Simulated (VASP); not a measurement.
Mg2Si: work function with PBE

Slab: Mg2Si, a slab with vacuum.

```
Mg Si
1.0
     4.47599    0.00000    0.00000
    -2.23799    3.87632    0.00000
     0.00000    0.00000   23.13650
Mg Si
6 3
Direct
  0.00000 0.00000 0.30916
  0.33333 0.66667 0.38171
  0.66667 0.33333 0.45946
  0.00000 0.00000 0.54054
  0.33333 0.66667 0.61829
  0.66667 0.33333 0.69084
  0.66667 0.33333 0.33825
  0.33333 0.66667 0.50000
  0.00000 0.00000 0.66175
```

The cell was built by a generator and needn't be a form met in nature.

```yaml
Program: VASP 6.6.1
Task: work function
Functional: PBE
Potentials_or_basis: VASP PAW PBE potentials, release 64 (Mg, Si)
Cutoff: 520 eV
k_mesh: 7 × 7 × 1
Occupations: gaussian, width 0.03 eV
Spin: no spin polarisation
Dipole_correction: yes
Further_INCAR_settings: ALGO = Fast; EDIFF = 1e-06
```

```
Largest force                          : 0.006 eV/Å
Band gap on the k mesh                 : 0.62 eV, indirect (least direct gap 1.30 eV)
Ionisation potential of the upper face : 3.29 eV
```

Forces in eV/Å, atoms in the order of the input:
```
Mg   0.000  0.000  0.003
Mg   0.000  0.000 -0.003
Mg   0.000  0.000 -0.001
Mg   0.000  0.000  0.001
Mg   0.000  0.000  0.003
Mg   0.000  0.000 -0.003
Si   0.000  0.000  0.006
Si   0.000  0.000  0.000
Si   0.000  0.000 -0.006
```

Levels at points of the mesh, in eV from the valence-band top:
```
           k point  band 8  band 9  band 10  band 11  band 12  band 13  band 14  band 15  band 16  band 17
(0.00, 0.00, 0.00)   -0.46   -0.26    -0.26     0.00     0.00     1.30     1.65     2.04     2.66     2.88
```

It took 55 s on 2 MPI ranks on AMD EPYC 9R45 96-Core Processor (Zen 5), with other jobs on the host, peak memory 0.5 GiB a rank.
